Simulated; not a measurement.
Trial structure of Si₄Ni₃Pt, not yet relaxed:

```cif
data_structure
_symmetry_space_group_name_H-M 'Cmm2'
_symmetry_Int_Tables_number 35
_cell_length_a 6.3415
_cell_length_b 6.8588
_cell_length_c 4.9215
_cell_angle_alpha 90.000
_cell_angle_beta 90.000
_cell_angle_gamma 90.000
_cell_volume 214.06
loop_
_atom_site_label
_atom_site_type_symbol
_atom_site_symmetry_multiplicity
_atom_site_Wyckoff_symbol
_atom_site_fract_x
_atom_site_fract_y
_atom_site_fract_z
_atom_site_occupancy
Si1 Si 4 c 0.25000 0.75000 0.15770 1
Si2 Si 2 a 0.00000 0.00000 0.84230 1
Si3 Si 2 b 0.50000 0.00000 0.84230 1
Ni1 Ni 4 c 0.25000 0.75000 0.65578 1
Ni2 Ni 2 a 0.00000 0.00000 0.34422 1
Pt1 Pt 2 b 0.50000 0.00000 0.34422 1
```

All numbers below come from DFT PBE, scalar-relativistic, plane waves, PAW. Plane waves to 420 eV, a k mesh through Γ of 4×4×4 on the computed 8-atom cell and Gaussian smearing (0.10 eV); collinear spin from starting moments 0.0 0.0 0.0 0.0 2.0 2.0 2.0 0.0 μB.

Energies over the elements count from the elements' standard structures at the same level, with no fitted energy shifts.

Task: How far from equilibrium is it?

Result: The pressure is -10.0 GPa (the mean over three directions, positive in compression), the largest force is 0.80 eV/Å, and the energy is −0.41 eV/atom against the elements. The shortest distance is 2.45 Å.

Task: How much does it gain on relaxing, and where does it end?

Result: Relaxing gains under 0.1 eV/atom (the start's value is from the coarse mesh, so the gain is rough) in 12 ionic steps and ends at −0.45 eV/atom on the finer mesh. The symmetry goes from Cmm2 (No. 35) to P4mm (No. 99). The volume per atom shrinks by 5.7 %, from 13.4 to 12.6 Å³. The shortest distance goes from 2.45 Å (Si–Ni and Si–Pt) to 2.33 Å (Si–Ni). Conventional cell: a = 4.576 Å, c = 4.819 Å. Si on a site of symmetry 2mm has 4 Ni at 2.33–2.49 Å, 2 Pt at 2.46 Å and 4 Si at 2.72–2.75 Å; Ni on a site of symmetry 2mm has 6 Si at 2.33–2.49 Å, 2 Pt at 2.78 Å and 2 Ni at 2.78 Å; Pt has 6 Si at 2.38–2.46 Å and 4 Ni at 2.78 Å; 3 more sites not described.

The last run used an 8×8×8 mesh for its 8-atom cell and Gaussian smearing of 0.10 eV. These runs have no spin–orbit coupling, which can matter for Pt. Trial moments died out on the coarse mesh, so the last step has no spin; another magnetic start might hold. The relaxation can't lower the symmetry of the start. A later test with randomly moved atoms came back to the same energy, though modes that don't fit the test's cell weren't probed.

Wall times with 8 atoms in the input, where recorded: PBE single point, 20 s; PBE cell relaxation (2 runs), 89 s to 2.2 min each. They ran on 4 threads of Intel Xeon at 2.5 GHz (Skylake/Cascade Lake). Launch command: `dft run input.yaml --threads 4 --pin off --max-ram 8192MiB --backend cpu --events-out ev --progress --plain --runs-dir out`. The times give a sense of scale, and aren't a controlled comparison. The hosts were shared, so the times are rough. The program was a development build.
